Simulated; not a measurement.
**Re, diamond: geometry optimisation**

All numbers below come from DFT, r2SCAN, plane waves (500 eV) with PAW, scalar-relativistic. The PAW files were generated under PBE, with cores re-solved for the functional.

k-point mesh 10×10×10, Fermi-Dirac smearing 0.1 eV, no spin polarisation. Cell and atoms relax.

Starting structure:

```xyz
2
Lattice="0.0000 2.7082 2.7082 2.7082 0.0000 2.7082 2.7082 2.7082 0.0000" Properties=species:S:1:pos:R:3 pbc="T T T"
Re    0.6771    0.6771    0.6771
Re    4.7394    4.7394    4.7394
```

Problem. The pressure at the start is 25.7 GPa. By how much does the volume change?

Solution. From 19.86 to 22.14 Å³ per atom, 11.5 %. The final cell has a = 5.616 Å.

Problem. How much energy does the relaxation gain?

Solution. 166.6 meV per atom.

Path of the relaxation (the plane waves are chosen anew near the end, which can shift the energy a little):

```csv
step,E − E(final) (meV/atom),V (Å³/atom),P (GPa),max force (eV/Å)
0,166.64,19.864,25.71,0.000
1,16.06,22.913,-6.09,0.000
2,1.13,22.259,-1.02,0.000
3,0.72,22.131,0.06,0.000
4,0.72,22.138,0.00,0.000
5,0.00,22.138,0.02,0.000
```

The r2SCAN relaxation behind this (2 atoms in its input) took 35 s of wall time on one thread of Intel Xeon Platinum 8259CL (Skylake/Cascade Lake). Command: `dft run input.yaml --threads 1 --pin off --max-ram 3584MiB --backend cpu --events-out ev --progress --plain --runs-dir out`. The host was shared, so the time is rough. The program was a development build.
